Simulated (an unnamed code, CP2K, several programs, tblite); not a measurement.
Energy against volume for an ordered 4-atom cell of Ga₂BiSb on the zincblende lattice (R3m), at fixed shape and fractional coordinates, computed by several methods (PBE and r2SCAN, where shown, with plane waves in the unnamed code); the cell shown is that of r2SCAN. With free coordinates or axes held, a curve is too stiff, and on another method's shape its minimum isn't the method's own volume. The symmetry is R3m (No. 160, trigonal); conventional cell a = 4.416 Å, c = 21.608 Å, 30.41 Å³ an atom. Sb is surrounded by 4 Ga at 2.66–2.69 Å; Bi is surrounded by 4 Ga at 2.72–2.74 Å; Ga is surrounded by 3 Sb at 2.69 Å and 1 Bi at 2.74 Å; Ga is surrounded by 1 Sb at 2.66 Å and 3 Bi at 2.72 Å. Computed, not measured; no magnetism was allowed, and whether the structure is a known phase isn't checked. Energies count from each curve's lowest point; fits are third-order Birch-Murnaghan.

```cif
data_structure
_symmetry_space_group_name_H-M 'R3m:H'
_symmetry_Int_Tables_number 160
_cell_length_a 4.4162
_cell_length_b 4.4162
_cell_length_c 21.6084
_cell_angle_alpha 90.000
_cell_angle_beta 90.000
_cell_angle_gamma 120.000
_cell_volume 364.97
loop_
_atom_site_label
_atom_site_type_symbol
_atom_site_symmetry_multiplicity
_atom_site_Wyckoff_symbol
_atom_site_fract_x
_atom_site_fract_y
_atom_site_fract_z
_atom_site_occupancy
Sb1 Sb 3 a 0.00000 0.00000 0.00014 1
Bi1 Bi 3 a 0.33333 0.66667 0.16659 1
Ga1 Ga 3 a 0.33333 0.66667 0.03959 1
Ga2 Ga 3 a 0.66667 0.33333 0.21034 1
```

r2SCAN, on the shape of its own relaxed cell:
```tsv
V (Å³/atom)	E (meV/atom)
28.589	18.15
29.502	4.24
30.414	0.00
31.327	3.89
32.239	14.62
```
V₀ = 30.41 Å³ an atom and B₀ = 48 GPa.

PBE/SZV (CP2K), on the shape of the cell shown:
```tsv
V (Å³/atom)	E (meV/atom)
26.765	166.70
28.589	67.64
30.414	14.47
32.239	0.00
34.064	13.21
```
The points scatter about the fit by more than 0.3 meV an atom, so no fit is quoted.

Q: GFN1-xTB (tblite), on the shape of the cell shown, as a cluster of 108 atoms at the zone centre, gives
```
V (Å³/atom)  E (meV/atom)
     26.765        251.00
     28.589        108.71
     30.414         31.77
     32.239          0.00
     34.064          0.73
```
What equilibrium volume and bulk modulus follow?

A: V₀ = 33.08 Å³ an atom and B₀ = 43 GPa.

PBE, on the shape of its own relaxed cell:
```csv
V (Å³/atom),E (meV/atom)
29.883,15.59
30.836,3.64
31.790,0.00
32.744,3.35
33.697,12.63
```
V₀ = 31.78 Å³ an atom and B₀ = 39 GPa.

PBE/DZVP (CP2K), on the shape of the cell shown:
```csv
V (Å³/atom),E (meV/atom)
26.765,149.64
28.589,61.33
30.414,13.72
32.239,0.00
34.064,10.08
```
V₀ = 32.31 Å³ an atom and B₀ = 38 GPa.

Wall time of the runs, where recorded: PBE single point in the unnamed code (5 runs, 4 atoms), 6.3 to 7.5 s each on 2 threads; r2SCAN single point in the unnamed code (5 runs, 4 atoms), 14 to 17 s each on 2 threads. They ran on Arm Neoverse V1. Each time covers all that its run computed. The hosts were shared with other jobs. The unnamed code was a development build.
